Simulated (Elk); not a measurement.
**A metal with nuclear charge 56.50 (Ba–La)**

In a virtual crystal each site holds one averaged atom with a fractional nuclear charge, a model of a random alloy or of doping without local disorder.

Elk 11.2.3 (with local patches), all-electron APW+lo, LDA, scalar-relativistic bands, R·Kmax = 7.5, lmax = 8, energies extrapolated to zero smearing, Fermi–Dirac smearing of 0.054 eV, spheres of 2.60 bohr, meshes bcc 12×12×12, fcc 12×12×12, hcp 11×11×6; all structures at 47.36 Å³/atom, hcp at c/a = 1.62. For eight real non-magnetic metals such differences agreed with a second LAPW code within 2 meV/atom on the same meshes, but the meshes themselves leave up to 10 meV/atom. N(EF) comes from the interpolated density of states. The volume was set, not relaxed.

Which structure is lowest at this volume?

fcc, 9 meV/atom below hcp, too close to call on these meshes:

```tsv
structure	E − E(bcc, no spin) (meV/atom)	N(EF), interpolated DOS (states/eV/atom)
bcc	0.0	2.10
fcc	-53.1	1.65
hcp	-44.0	1.81
```

Run times: 3 timed runs behind this took 21 to 53 s of wall time each, on one thread of Arm Neoverse N1. Launch command: `OMP_NUM_THREADS=1 elk`. The hosts were shared with other jobs.
